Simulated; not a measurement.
**WO2, a known structure type with other elements, at an estimated volume**

```
CELL_PARAMETERS angstrom
4.81363 0.00000 0.00000
0.00000 4.81363 0.00000
0.00000 0.00000 3.16425
ATOMIC_POSITIONS crystal
W 0.00000 0.00000 0.00000
W 0.50000 0.50000 0.50000
O 0.30400 0.30400 0.00000
O 0.69600 0.69600 0.00000
O 0.80400 0.19600 0.50000
O 0.19600 0.80400 0.50000
```

The numbers come from plane-wave PAW DFT: PBE, with U = 1.77 eV and J = 0.87 eV on W d (all-electron-ortho-atomic projectors), spin-orbit coupling, 420 eV, 4×4×6 Γ-centred k points, gaussian occupations (width 0.0152 eV). Nothing was relaxed.

The state carries no moments; the state need not be the lowest.

**Stress.** The pressure is -12.5 GPa (compression positive), so with the atoms held at these fractions the cell would first shrink; the forces are large, so a full relaxation may end otherwise. The principal stresses -22.0, -7.7, -7.7 GPa differ, so its shape would change too.
**Forces.** The largest is on O4 (and as large on other atoms): 0.93 eV/Å, components (0.66, 0.66, 0.00). It makes 0° with the line to a nearest neighbour, W1 at 2.07 Å, pointing towards it.
**Electronic structure.** It is a metal, with about 4.5 states/eV a cell as the mean within 0.25 eV of the Fermi level, mostly W d (84 %) and O p (14 %).
**Charges.** Bader charges in e: W +2.35, O -1.18. In the mean W gives up most and O takes most.

Origin: a known structure type with other elements, at an estimated volume, so it need not be a known compound. Caveats: started without moments under time reversal, so no moment could form; the k mesh is coarse if the cell is a metal.

The run behind this (6 atoms in its input) took 74 s of wall time on 2 threads (processor not recorded). The program was a development build.
